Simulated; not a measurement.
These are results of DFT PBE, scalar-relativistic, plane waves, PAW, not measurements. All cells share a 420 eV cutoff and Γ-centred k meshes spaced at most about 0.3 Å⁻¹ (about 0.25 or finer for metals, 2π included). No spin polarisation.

Temperature and zero-point effects are left out.

Task: Order these relaxed structures of LaF₅ by energy, lowest first, with the energy over the lowest of them.
1.

```
La F
1.0
     0.00000    3.26039    3.26039
     3.26039    0.00000    3.26039
     3.26039    3.26039    0.00000
La F
1 5
Direct
  0.00000 0.00000 0.00000
  0.62572 0.62572 0.62572
  0.12285 0.62572 0.62572
  0.62572 0.62572 0.12285
  0.62572 0.12285 0.62572
  0.25000 0.25000 0.25000
```

2.

```
La F
1.0
     6.40962    0.00000    0.00000
     0.00000    6.40962    0.00000
     0.00000    0.00000    4.66981
La F
1 5
Cartesian
  0.0000 0.0000 2.3349
  4.1768 0.0000 2.3349
  2.2328 0.0000 2.3349
  0.0000 4.1768 2.3349
  0.0000 2.2328 2.3349
  0.0000 0.0000 0.0000
```

3.

```
La F
1.0
     2.24298   -6.94445    0.00000
     2.24298    6.94445    0.00000
     0.00000    0.00000    6.47873
La F
1 5
Direct
  0.50000 0.50000 0.00000
  0.00000 0.50000 0.50000
  0.50000 0.00000 0.50000
  0.50000 0.50000 0.67505
  0.50000 0.50000 0.32495
  0.00000 0.00000 0.00000
```

4.

```
La F
1.0
     3.29502    0.00000    0.00000
     0.00000    3.29502    0.00000
     0.00000    0.00000   10.43227
La F
1 5
Direct
  0.00000 0.00000 0.50000
  0.50000 0.50000 0.60777
  0.50000 0.50000 0.39223
  0.50000 0.50000 0.84005
  0.50000 0.50000 0.15995
  0.50000 0.50000 0.00000
```

Result: 2 (0 meV/atom), 1 (71 meV/atom), 3 (312 meV/atom), 4 (701 meV/atom). Forms: cell 2 P4/mmm; cell 1 F-43m; cell 3 Cmmm; cell 4 P4/mmm. Counting F atoms around La (those within 1.25 times the shortest such distance or 1.15 times the sum of covalent radii, 1.27 where that leaves under three): cell 2 has La 6; cell 1 has La 16; cell 3 has La 4; cell 4 has La 8. All come from invented guesses. The lowest form computed isn't among them: it has space group P-6m2 (No. 187), 16.5 Å³/atom and lies 4 meV/atom below the best shown.

No dispersion correction is applied, so the spacing and binding between layers, chains or molecules are poorly described (Cmmm, P4/mmm at 18.9 Å³/atom), and this can change margins and order among such cells. Cells relaxed within their symmetry can be saddle points. Some structure types and database cells were kept out of the candidates from the start, so a known form may be missing.
